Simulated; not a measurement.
## Sn₃O₂ polymorphs, one row open

These are results of an electronic-structure code, DFT PBE, scalar-relativistic, plane waves, PAW, not measurements. Settings: cutoff 420 eV, Γ-centred meshes spaced at most about 0.3 Å⁻¹, and about 0.25 Å⁻¹ or finer for metals (2π included), Gaussian smearing. No spin polarisation.

These are static total energies at zero pressure. Rows are sorted by volume; energies count from the lowest form computed. Coordination counts O atoms around Sn (those within 1.25 times the shortest such distance or 1.15 times the sum of covalent radii; a plus sign parts nearer from farther groups; the shortest distance is added where it is long for a bond; a slash parts the counts of unlike sites). The table shows 5 of 7 forms computed.

```csv
row,form,source,atoms,coordination,V (Å³/atom),gap on mesh (eV),ΔE (meV/atom)
1,I4/mmm,invented,5,Sn 4/8 from 3.9 Å,19.1,0,?
2,R-3c,invented,10,Sn 2+2,19.4,0,353
3,P-3m1,invented,5,Sn 3/6 from 3.0 Å,19.7,0,269
4,P4/nmm,invented,10,Sn 4/4 from 4.3 Å,21.2,0,0
5,P-4m2,invented,5,Sn 4/2+8 from 4.0 Å,22.3,0,124
```

The cell of row 1:

```
Sn O
1.0
    -1.87490    1.87490    6.78941
     1.87490   -1.87490    6.78941
     1.87490    1.87490   -6.78941
Sn O
3 2
Direct
  0.66041 0.66041 0.00000
  0.33959 0.33959 0.00000
  0.00000 0.00000 0.00000
  0.25000 0.75000 0.50000
  0.75000 0.25000 0.50000
```

Problem. How far above the lowest form does the open row lie?

Solution. 98 meV/atom, which puts it above row 4 and below row 5. Counting O atoms around Sn, row 1 has Sn 4/8 from 3.9 Å and the lowest form (row 4) has Sn 4/4 from 4.3 Å.

An observed structure of this formula, if there is one, may be missing.

The k mesh leaves some 4 meV/atom of noise in the energy of each metallic cell. Weakly bound directions are ill-defined at this level, which has no dispersion term (P4/nmm, P-3m1, R-3c), and this can change margins and order among such cells. Cells relaxed within their symmetry can be saddle points. Some structure types and database cells were kept out of the candidates from the start, so a known form may be missing.
